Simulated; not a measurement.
Computed with an electronic-structure code, DFT PBE, scalar-relativistic, plane waves, PAW. All cells share a 420 eV cutoff and Γ-centred k meshes spaced at most about 0.3 Å⁻¹ (about 0.25 or finer for metals, 2π included). No spin polarisation.

Each guess is relaxed in cell and atoms at zero pressure, on a coarse mesh first where it starts far from rest and then on a converged one. The steps can't lower the symmetry of the start, but it can rise. Energies are static (0 K, no zero-point motion).

Two unrelaxed guesses for LuSc₂N₃:

A.

```
Lu Sc N
1.0
     2.56018    1.47812    4.12077
    -2.56018    1.47812    4.12077
     0.00000   -2.95624    4.12077
Lu Sc N
1 2 3
Direct
  0.50000 0.50000 0.50000
  0.12356 0.12356 0.12356
  0.87644 0.87644 0.87644
  0.00000 0.50000 0.50000
  0.50000 0.50000 0.00000
  0.50000 0.00000 0.50000
```

B.

```
Lu Sc N
1.0
     5.38061    0.00000    0.00000
    -2.69031    4.65975    0.00000
     0.00000    0.00000    3.57399
Lu Sc N
1 2 3
Cartesian
  0.0000 0.0000 0.0000
  0.0000 3.1065 0.0000
  2.6903 1.5532 0.0000
  -1.3452 2.3299 1.7870
  1.3451 2.3299 1.7870
  2.6903 0.0000 1.7870
```

**Question.** Do they relax into the same structure? If not, which is lower?

**Answer.** No. A ends lower, by 281 meV/atom. A: R-3m at 15.6 Å³/atom → R-3m at 15.8 Å³/atom; B: P6/mmm at 14.9 Å³/atom → P6/mmm at 13.5 Å³/atom. Counting N atoms around Lu and Sc (those within 1.25 times the shortest such distance or 1.15 times the sum of covalent radii; the shortest distance is added where it is long for a bond), the end of A has Lu 6, Sc 3 and the end of B has Lu 12 from 3.2 Å, Sc 6. End of A. Conventional cell: a = 5.904 Å, c = 9.405 Å. Lu has 6 N at 2.32 Å, 2 Sc at 2.76 Å and 6 Sc at 3.43 Å; around Sc lie 3 N at 2.08 Å, 1 Lu at 2.76 Å and 3 Lu at 3.43 Å; N is surrounded by 2 Sc at 2.08 Å and 2 Lu at 2.32 Å. End of B. Conventional cell: a = 5.659 Å, c = 2.932 Å. Lu is surrounded by 2 Lu at 2.93 Å, 12 N at 3.19 Å and 6 Sc at 3.27 Å; Sc has 6 N at 2.19 Å, 2 Sc at 2.93 Å, 3 Lu at 3.27 Å and 3 Sc at 3.27 Å; N is surrounded by 4 Sc at 2.19 Å, 6 N at 2.83–2.93 Å and 4 Lu at 3.19 Å.

Ends held by symmetry can be saddle points.
